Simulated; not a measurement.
Structure search for NbWS4

All numbers below come from DFT PBE, scalar-relativistic, plane waves, PAW. Settings: cutoff 420 eV, Γ-centred meshes spaced at most about 0.3 Å⁻¹, and about 0.25 Å⁻¹ or finer for metals (2π included), Gaussian smearing. No spin polarisation.

The zero of energy is the elements' standard structures at the same level; no fitted shifts are applied.

These are static total energies at zero pressure. Larger cells and other orderings weren't all tried, so the list isn't exhaustive. The k mesh leaves some 4 meV/atom of noise in the energy of each metallic cell. Weakly bound directions are ill-defined at this level, which has no dispersion term (Pm, Pmma, R3m, P-6m2 at 21.2 Å³/atom, P-6m2 at 21.5 Å³/atom), and this can change margins and order among such cells. Spin–orbit coupling, which can matter for W, is left out. In Pm, R3m, P-6m2 at 21.2 Å³/atom, P-6m2 at 21.5 Å³/atom an odd number of electrons in the primitive cell allows no gap without spin; a larger cell or a magnetic state could open one. A magnetic state wasn't ruled out in cells without spin, among them Pm, R3m, P-6m2 at 21.2 Å³/atom, P-6m2 at 21.5 Å³/atom. The reference form of S is held partly by dispersion forces, which this level lacks.

Invented guesses were relaxed alike, and ends that match in structure were merged. ΔE counts from the first row. Coordination counts S atoms around Nb and W (those within 1.25 times the shortest such distance or 1.15 times the sum of covalent radii).

```tsv
#	reached from	type and space group	atoms	Å³/atom	coordination	ΔE (meV/atom)	gap on mesh (eV)
1	a cell proposed by chemical analogy	Pm (No. 6)	6	21.1	Nb 6, W 6	0	0.00
2	a cell proposed by chemical analogy	Pmma (No. 51)	12	21.3	Nb 6, W 6	0	0.00
3	a cell proposed by chemical analogy	R3m (No. 160)	6	21.2	Nb 6, W 6	10	0.00
4	B4OsW type (P-6m2)	P-6m2 (No. 187)	6	21.2	Nb 6, W 6	10	0.00
5	LiYGa4 type (P-6m2)	P-6m2 (No. 187)	6	21.5	Nb 6, W 6	10	0.00
```

The first two are tied within the noise. The first: Space group Pm (No. 6), monoclinic, a = 5.689 Å, b = 3.277 Å, c = 7.068 Å, β = 105.9°. Nb has 6 S at 2.46–2.49 Å, 4 W at 3.24–3.33 Å and 2 Nb at 3.28 Å; W has 6 S at 2.42–2.43 Å, 4 Nb at 3.24–3.33 Å and 2 W at 3.28 Å; S on its first site is surrounded by 1 W at 2.42 Å and 2 Nb at 2.46 Å; S on its second site is surrounded by 1 W at 2.42 Å and 2 Nb at 2.46 Å; around S on its third site lie 2 W at 2.43 Å and 1 Nb at 2.49 Å; 1 more site not described. Its energy over the elements is −0.94 eV/atom. It lies below the elements, which doesn't yet make it stable against other compounds or structures. An observed structure of this formula, if there is one, may be missing.

```cif
data_structure
_symmetry_space_group_name_H-M 'Pm'
_symmetry_Int_Tables_number 6
_cell_length_a 5.6887
_cell_length_b 3.2765
_cell_length_c 7.0683
_cell_angle_alpha 90.000
_cell_angle_beta 105.893
_cell_angle_gamma 90.000
_cell_volume 126.71
loop_
_atom_site_label
_atom_site_type_symbol
_atom_site_symmetry_multiplicity
_atom_site_Wyckoff_symbol
_atom_site_fract_x
_atom_site_fract_y
_atom_site_fract_z
_atom_site_occupancy
Nb1 Nb 1 a 0.99540 0.00000 0.99995 1
W1 W 1 b 0.50424 0.50000 0.00000 1
S1 S 1 b 0.74955 0.50000 0.76914 1
S2 S 1 b 0.90665 0.50000 0.23091 1
S3 S 1 a 0.26221 0.00000 0.77403 1
S4 S 1 a 0.41593 0.00000 0.22597 1
```

The second: Space group Pmma (No. 51), orthorhombic, a = 13.744 Å, b = 3.276 Å, c = 5.688 Å. Nb has 6 S at 2.46–2.49 Å, 4 W at 3.24–3.33 Å and 2 Nb at 3.28 Å; W has 6 S at 2.42–2.43 Å, 4 Nb at 3.24–3.33 Å and 2 W at 3.28 Å; S on its first site is surrounded by 2 W at 2.43 Å and 1 Nb at 2.49 Å; S on its second site is surrounded by 1 W at 2.42 Å and 2 Nb at 2.46 Å. Counting S atoms around Nb and W, the first and the second both have Nb 6, W 6. Cells relaxed within their symmetry can be saddle points.

```
Nb W S
1.0
    13.74420    0.00000    0.00000
     0.00000    3.27631    0.00000
     0.00000    0.00000    5.68829
Nb W S
2 2 8
Direct
  0.75000 0.00000 0.67440
  0.25000 0.00000 0.32560
  0.75000 0.50000 0.16565
  0.25000 0.50000 0.83435
  0.86177 0.00000 0.33075
  0.63823 0.00000 0.33075
  0.86419 0.50000 0.84175
  0.63581 0.50000 0.84175
  0.36177 0.00000 0.66925
  0.13823 0.00000 0.66925
  0.36419 0.50000 0.15825
  0.13581 0.50000 0.15825
```
